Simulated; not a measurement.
Method: DFT PBE, scalar-relativistic, plane waves, PAW. Each cell gets a short relaxation within its symmetry: 420 eV, a coarse mesh through Γ, smearing of 0.2 eV, at most 16 steps to 0.08 eV/Å and 0.8 GPa. No spin polarisation. Energies are free energies per atom, good to about 0.1 eV/atom between metallic cells, end volumes are rough, and groups of ends are read at 0.1 Å.

Two trial cells of YTl₄, not yet relaxed:

A.

```
CELL_PARAMETERS angstrom
4.76128 0.00000 0.00000
-2.38064 4.12339 0.00000
0.00000 0.00000 9.58446
ATOMIC_POSITIONS crystal
Y 0.00000 0.00000 0.00000
Tl 0.33333 0.66667 0.31872
Tl 0.33333 0.66667 0.68128
Tl 0.66667 0.33333 0.68128
Tl 0.66667 0.33333 0.31872
```

B.

```
CELL_PARAMETERS angstrom
0.00000 5.70401 5.70401
5.70401 0.00000 5.70401
5.70401 5.70401 0.00000
ATOMIC_POSITIONS crystal
Y 0.75000 0.75000 0.75000
Y 0.50000 0.50000 0.50000
Tl 0.35235 0.35235 0.35235
Tl 0.35235 0.35235 0.94294
Tl 0.35235 0.94294 0.35235
Tl 0.94294 0.35235 0.35235
Tl 0.89765 0.89765 0.30706
Tl 0.89765 0.89765 0.89765
Tl 0.89765 0.30706 0.89765
Tl 0.30706 0.89765 0.89765
```

Task: Does the order of the two change on relaxation?

Result: As given, B is lower by 0.38 eV/atom. Relaxed, A is lower by 0.21 eV/atom, so the order turns round. A goes from P6/mmm at 37.6 Å³/atom to P6/mmm at 31.8 Å³/atom and gains 0.61 eV/atom. B goes from Fd-3m at 37.1 Å³/atom to Fd-3m at 36.7 Å³/atom and gains 0.02 eV/atom. The closest pair in A goes from Tl–Tl at 2.75 Å to Tl–Tl at 3.11 Å. The closest pair in B goes from Y–Tl at 2.92 Å to Y–Tl at 2.97 Å. At the end: counting all near atoms (those within 1.25 times the shortest distance at each site), A has Y 12, Tl 8 and B has Y 4, Tl 4.

Spin–orbit coupling, which can matter for Tl, is left out.

Of two of the runs behind this (PBE cell relaxation; inputs of 5 to 10 atoms), the shorter took 18 s of wall time and the longer 36 s, on one thread of Intel Xeon Platinum 8488C (Sapphire Rapids). Launch command: `dft run input.yaml --threads 1 --pin off --max-ram 2560MiB --backend cpu --events-out ev --progress --plain --runs-dir out`. The hosts were shared, so the times are rough. The program was a development build.
